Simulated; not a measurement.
**What DFT gives for SiP$_{2}$**

```
Si P
1.0
     5.85373    0.00000    0.00000
     0.00000    5.85373    0.00000
     0.00000    0.00000    5.85373
Si P
4 8
Direct
  0.00000 0.00000 0.00000
  0.50000 0.00000 0.50000
  0.50000 0.50000 0.00000
  0.00000 0.50000 0.50000
  0.38420 0.38420 0.38420
  0.11580 0.61580 0.88420
  0.88420 0.11580 0.61580
  0.61580 0.88420 0.11580
  0.61580 0.61580 0.61580
  0.88420 0.38420 0.11580
  0.11580 0.88420 0.38420
  0.38420 0.11580 0.88420
```

Single point with r2SCAN, no spin polarisation. Cutoff 500 eV, PAW datasets, 6×6×6 Γ-centred k mesh, fermi-dirac filling (width 0.1 eV).

Forces: The largest is on P5 (and as large on other atoms): 1.36 eV/Å, components (0.79, 0.79, 0.79). It makes 0° with the line to a nearest neighbour, P9 at 2.35 Å, pointing towards it.
Stress: The pressure is -8.3 GPa (compression positive), so with the atoms held at these fractions the cell would first shrink; the forces are large, so a full relaxation may end otherwise.
Electronic structure: It is a metal, with about 0.81 states/eV a cell as the mean within 0.25 eV of the Fermi level, mostly P p (74 %) and Si s (15 %).
Charges: Bader charges in e: Si +1.63, P -0.81. In the mean Si gives up most and P takes most.
Formation energy: -0.07 eV an atom against the elements' usual phases (free molecules for gases, crystals otherwise, with no correction for O₂ or N₂), so it is bound against them; other compounds may still compete. Relaxing would lower it.

Origin: a known structure type with other elements, at an estimated volume, so it need not be a known compound.

Cost: the run behind this (12 atoms in its input) took 1.9 min of wall time on one thread (processor not recorded). The program was a development build.
